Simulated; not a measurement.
Computed with DFT PBE, scalar-relativistic, plane waves, PAW. Settings: cutoff 420 eV, Γ-centred meshes spaced at most about 0.3 Å⁻¹, and about 0.25 Å⁻¹ or finer for metals (2π included), Gaussian smearing. Collinear spin in cells that started with moments and kept them past the coarse steps, no spin elsewhere.

Temperature and zero-point effects are left out. All come from trial cells, and lower structures may exist.

Question: These unrelaxed guesses for MoF are each relaxed within their symmetry. Order them by the energy at which they end, lowest first.
1.

```cif
data_structure
_symmetry_space_group_name_H-M 'R-3m:H'
_symmetry_Int_Tables_number 166
_cell_length_a 2.7627
_cell_length_b 2.7627
_cell_length_c 13.8441
_cell_angle_alpha 90.000
_cell_angle_beta 90.000
_cell_angle_gamma 120.000
_cell_volume 91.51
loop_
_atom_site_label
_atom_site_type_symbol
_atom_site_symmetry_multiplicity
_atom_site_Wyckoff_symbol
_atom_site_fract_x
_atom_site_fract_y
_atom_site_fract_z
_atom_site_occupancy
Mo1 Mo 3 a 0.00000 0.00000 0.00000 1
F1 F 3 b 0.33333 0.66667 0.16667 1
```

2.

```cif
data_structure
_symmetry_space_group_name_H-M 'F-43m'
_symmetry_Int_Tables_number 216
_cell_length_a 4.5750
_cell_length_b 4.5750
_cell_length_c 4.5750
_cell_angle_alpha 90.000
_cell_angle_beta 90.000
_cell_angle_gamma 90.000
_cell_volume 95.76
loop_
_atom_site_label
_atom_site_type_symbol
_atom_site_symmetry_multiplicity
_atom_site_Wyckoff_symbol
_atom_site_fract_x
_atom_site_fract_y
_atom_site_fract_z
_atom_site_occupancy
Mo1 Mo 4 a 0.00000 0.00000 0.00000 1
F1 F 4 d 0.25000 0.25000 0.75000 1
```

3.

```cif
data_structure
_symmetry_space_group_name_H-M 'P4/mmm'
_symmetry_Int_Tables_number 123
_cell_length_a 3.5925
_cell_length_b 3.5925
_cell_length_c 2.3800
_cell_angle_alpha 90.000
_cell_angle_beta 90.000
_cell_angle_gamma 90.000
_cell_volume 30.72
loop_
_atom_site_label
_atom_site_type_symbol
_atom_site_symmetry_multiplicity
_atom_site_Wyckoff_symbol
_atom_site_fract_x
_atom_site_fract_y
_atom_site_fract_z
_atom_site_occupancy
Mo1 Mo 1 a 0.00000 0.00000 0.00000 1
F1 F 1 d 0.50000 0.50000 0.50000 1
```

4.

```cif
data_structure
_symmetry_space_group_name_H-M 'Fd-3m:1'
_symmetry_Int_Tables_number 227
_cell_length_a 6.3116
_cell_length_b 6.3116
_cell_length_c 6.3116
_cell_angle_alpha 90.000
_cell_angle_beta 90.000
_cell_angle_gamma 90.000
_cell_volume 251.43
loop_
_atom_site_label
_atom_site_type_symbol
_atom_site_symmetry_multiplicity
_atom_site_Wyckoff_symbol
_atom_site_fract_x
_atom_site_fract_y
_atom_site_fract_z
_atom_site_occupancy
Mo1 Mo 8 b 0.00000 0.00000 0.50000 1
F1 F 8 a 0.50000 0.00000 0.50000 1
```

Answer: 1 (ends in R-3m, 0 meV/atom), 4 (ends in Fd-3m, 0.33 eV/atom), 3 (ends in P4/mmm, 0.61 eV/atom), 2 (ends in F-43m, zinc blende type, 0.63 eV/atom).

In P4/mmm an odd number of electrons in the primitive cell allows no gap without spin; a larger cell or a magnetic state could open one. The magnetic state reached may not be the lowest. Cells relaxed within their symmetry can be saddle points. Some candidate types were left out of the draw beforehand, so a known form may be missing.

Timing: 4 of the runs behind this (PBE cell relaxation; inputs of 2 to 4 atoms) needed 65 s to 16 min of wall time each, on one thread of Intel Xeon at 2.5 GHz (Skylake/Cascade Lake). Launch command: `dft run input.yaml --threads 1 --pin off --max-ram 2560MiB --backend cpu --events-out ev --progress --plain --runs-dir out`. The hosts were shared, and the program was a development build.
